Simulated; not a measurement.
The calculation used an electronic-structure code, DFT PBE, scalar-relativistic, plane waves, PAW. Settings: cutoff 420 eV, Γ-centred meshes spaced at most about 0.3 Å⁻¹, and about 0.25 Å⁻¹ or finer for metals (2π included), Gaussian smearing. No spin polarisation.

Each guess is relaxed in cell and atoms at zero pressure, on a coarse mesh first where it starts far from rest and then on a converged one. The steps can't lower the symmetry of the start, but it can rise. Energies are static (0 K, no zero-point motion).

Two unrelaxed guesses for SnGe₃Te₄:

A.

```xyz
8
Lattice="4.1925 2.4205 3.6821 -4.1925 2.4205 3.6821 0.0000 -4.8410 3.6821" Properties=species:S:1:pos:R:3 pbc="T T T"
Sn    0.0000    0.0000    5.4372
Ge    2.0962   -1.2103    9.1193
Ge   -2.0962   -1.2103    9.1193
Ge    0.0000    2.4205    9.1193
Te    2.0962   -1.2103    4.0000
Te   -2.0962   -1.2103    4.0000
Te    0.0000    0.0000    0.3179
Te    0.0000    2.4205    4.0000
```

B.

```xyz
8
Lattice="4.2956 0.0000 0.0000 0.0000 4.2956 0.0000 0.0000 0.0000 12.1499" Properties=species:S:1:pos:R:3 pbc="T T T"
Sn    2.1478    2.1478    0.0000
Ge    0.0000    0.0000    9.1124
Ge    2.1478    2.1478    6.0749
Ge    0.0000    0.0000    3.0375
Te    0.0000    0.0000    6.0749
Te    2.1478    2.1478    3.0375
Te    0.0000    0.0000    0.0000
Te    2.1478    2.1478    9.1124
```

Task: Do they relax into the same structure? If not, which is lower?

Result: No. A ends lower, by 17 meV/atom. A: R3m at 28.0 Å³/atom → R3m at 30.0 Å³/atom; B: P4/mmm at 28.0 Å³/atom → P4/mmm at 28.7 Å³/atom. Counting Te atoms around Ge and Sn (those within 1.25 times the shortest such distance or 1.15 times the sum of covalent radii; a plus sign parts nearer from farther groups), the end of A has Sn 6, Ge 3+3 and the end of B has Sn 6, Ge 6. End of A. Conventional cell: a = 8.609 Å, c = 11.201 Å. Around Sn lie 6 Te at 3.03–3.20 Å; Ge is surrounded by 3 Te at 2.86–2.88 Å and 3 Te at 3.37–3.39 Å; Te on a site of symmetry m has 2 Ge at 2.86 Å, 2 Sn at 3.03–3.20 Å and 2 Ge at 3.39 Å; 1 more site not described. End of B. Conventional cell: a = 4.330 Å, c = 12.230 Å. Sn is surrounded by 6 Te at 3.06–3.15 Å; Ge on a site of symmetry 4/mmm is surrounded by 6 Te at 2.97–3.06 Å; Te on a site of symmetry 4mm has 5 Ge at 2.97–3.06 Å and 1 Sn at 3.15 Å; 3 more sites not described.

Ends held by symmetry can be saddle points. The k mesh leaves some 4 meV/atom of noise in the energy of each metallic cell. These runs have no spin–orbit coupling, which can matter for Te.
